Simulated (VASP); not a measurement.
Crystal: MgMnSi2N4.

```xyz
16
Lattice="5.2622 0.0000 0.0000 0.0000 6.4587 0.0000 0.0000 0.0000 4.9759" Properties=species:S:1:pos:R:3 pbc="T T T"
Mn    0.4446    4.0209    4.9093
Mn    4.8177    2.4378    2.4213
Mg    2.1866    0.7915    2.4213
Mg    3.0757    5.6672    4.9093
Si    0.3647    0.8067    0.0000
Si    4.8976    5.6520    2.4880
Si    2.2664    4.0360    2.4880
Si    2.9958    2.4227    0.0000
N     0.2555    0.6176    1.7276
N     5.0068    5.8411    4.2156
N     2.3756    3.8469    4.2156
N     2.8866    2.6118    1.7276
N     0.5714    4.2322    2.0411
N     4.6908    2.2265    4.5291
N     2.0597    1.0028    4.5291
N     3.2025    5.4558    2.0411
```

The cell was built by a generator and needn't be a form met in nature.

```yaml
Program: VASP 6.6.1
Task: relaxation of cell and atoms
Functional: PBE
Potentials_or_basis: VASP PAW PBE potentials, release 64 (Mn_pv, Mg, Si, N)
Cutoff: 600 eV
k_mesh: 6 × 4 × 6
Occupations: gaussian, width 0.03 eV
Spin: collinear spin, ferromagnetic start
Starting_moments: "[4.0, 4.0, 0.0, 0.0, 0.0, 0.0, 0.0, 0.0, 0.0, 0.0, 0.0, 0.0, 0.0, 0.0, 0.0, 0.0] μB"
```

At the start: pressure 6.5 GPa; volume 10.57 Å³/atom.

Problem. How do energy, volume and symmetry change on relaxing?

Solution. Over 16 steps the energy falls by 10.3 meV/atom and the volume is 10.94 Å³/atom (+3.5 %); space group P2_1 (No. 4, to 0.05 Å); moment 10.00 μB per cell.

The path:
```
step  energy change (eV)  largest force (eV/Å)  pressure (GPa)  volume (Å³)
   1              0.0000                0.5151            6.49       169.12
   2             -0.0443                0.5256           -5.32       179.81
   3             -0.1334                0.3300           -0.35       174.87
   4             -0.1554                0.1137           -0.23       175.10
   5             -0.1572                0.1643           -0.18       175.19
   6             -0.1608                0.1350            0.14       174.94
   7             -0.1610                0.1008            0.08       174.99
   8             -0.1638                0.0430            0.03       175.00
   9             -0.1642                0.0374            0.00       175.00
  10             -0.1646                0.0251           -0.03       175.00
  11             -0.1646                0.0262           -0.04       175.00
  12             -0.1647                0.0177            0.04       174.93
  13             -0.1647                0.0122            0.00       174.94
  14             -0.1647                0.0116            0.03       174.94
  15             -0.1647                0.0105            0.03       174.94
  16             -0.1647                0.0036           -0.02       174.98
```

Final structure:
```xyz
16
Lattice="5.3023 0.0017 0.0000 0.0020 6.4924 0.0000 0.0000 0.0000 5.0829" Properties=species:S:1:pos:R:3 pbc="T T T"
Mn    0.4371    4.0584    5.0430
Mn    4.8672    2.4357    2.5016
Mg    2.2028    0.8136    2.4997
Mg    3.1015    5.6805    5.0412
Si    0.3795    0.8140    5.0778
Si    4.9248    5.6801    2.5364
Si    2.2906    4.0632    2.5380
Si    3.0138    2.4308    5.0795
N     0.2621    0.6050    1.7393
N     5.0422    5.8890    4.2807
N     2.3927    3.8596    4.2847
N     2.9117    2.6345    1.7433
N     0.5934    4.2715    2.0859
N     4.7109    2.2226    4.6273
N     2.0746    1.0036    4.6263
N     3.2297    5.4905    2.0849
```

Caveat: only a ferromagnetic start was run, and an antiferromagnetic order may lie lower in energy.

The PBE cell relaxation behind this (16 atoms in its input) needed 82 min on one NVIDIA H100 GPU, with one MPI rank of AMD EPYC 7R13 (Zen 3). The command was `mpirun -np 1 vasp_std > vasp.out`. The host and GPU were shared, so the time is rough.
